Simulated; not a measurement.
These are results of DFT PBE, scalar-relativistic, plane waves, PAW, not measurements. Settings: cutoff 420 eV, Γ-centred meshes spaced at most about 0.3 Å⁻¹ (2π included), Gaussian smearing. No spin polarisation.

All energies are static (0 K, no zero-point motion).

Two forms of Mg3BeTe4 were relaxed alike.

A.

```
Mg Be Te
1.0
    -3.15436    3.15436    6.26265
     3.15436   -3.15436    6.26265
     3.15436    3.15436   -6.26265
Mg Be Te
3 1 4
Direct
  0.25000 0.75000 0.50000
  0.75000 0.25000 0.50000
  0.50000 0.50000 0.00000
  0.00000 0.00000 0.00000
  0.65810 0.65810 0.54700
  0.11110 0.11110 0.45300
  0.34190 0.88889 0.00000
  0.88889 0.34190 0.00000
```

B.

```
Mg Be Te
1.0
     4.20831    0.00000    0.00000
    -2.10416    3.64451    0.00000
     0.00000    0.00000   13.77576
Mg Be Te
3 1 4
Direct
  0.66667 0.33333 0.13576
  0.66667 0.33333 0.64260
  0.66667 0.33333 0.38824
  0.00000 0.00000 0.91385
  0.00000 0.00000 0.74431
  0.33333 0.66667 0.98253
  0.33333 0.66667 0.49989
  0.00000 0.00000 0.24682
```

Problem. Which is lower in energy, and by how much?

Solution. A is lower, by 98 meV/atom. A has Mg and Be ordered on zinc blende sites, space group I-42m (No. 121), 31.2 Å³/atom and a gap of 2.41 eV on its mesh; B has space group P3m1 (No. 156), 26.4 Å³/atom and a gap of 0.56 eV. Counting Te atoms around Be and Mg (those within 1.25 times the shortest such distance or 1.15 times the sum of covalent radii; a plus sign parts nearer from farther groups; a slash parts the counts of unlike sites), A has Mg 4, Be 4 and B has Mg 3+3/6, Be 1+3. The lower one is the more open, so pressure narrows the difference. In A, Mg on a site of symmetry -4 is surrounded by 4 Te at 2.80 Å; Be has 4 Te at 2.48 Å; Te is surrounded by 1 Be at 2.48 Å and 3 Mg at 2.80–2.84 Å; 1 more site not described. In B, Mg on its first site has 3 Te at 2.87 Å, 3 Te at 3.22 Å and 1 Mg at 3.48 Å; Be has 1 Te at 2.34 Å and 3 Te at 2.61 Å; Te on its first site has 1 Be at 2.34 Å and 3 Mg at 2.80 Å; 5 more sites not described. Both come from invented guesses.

Spin–orbit coupling, which can matter for Te, is left out. Kohn–Sham gaps at this level usually fall short of measured ones. The missing spin–orbit coupling can work the other way here. Cells relaxed within their symmetry can be saddle points.
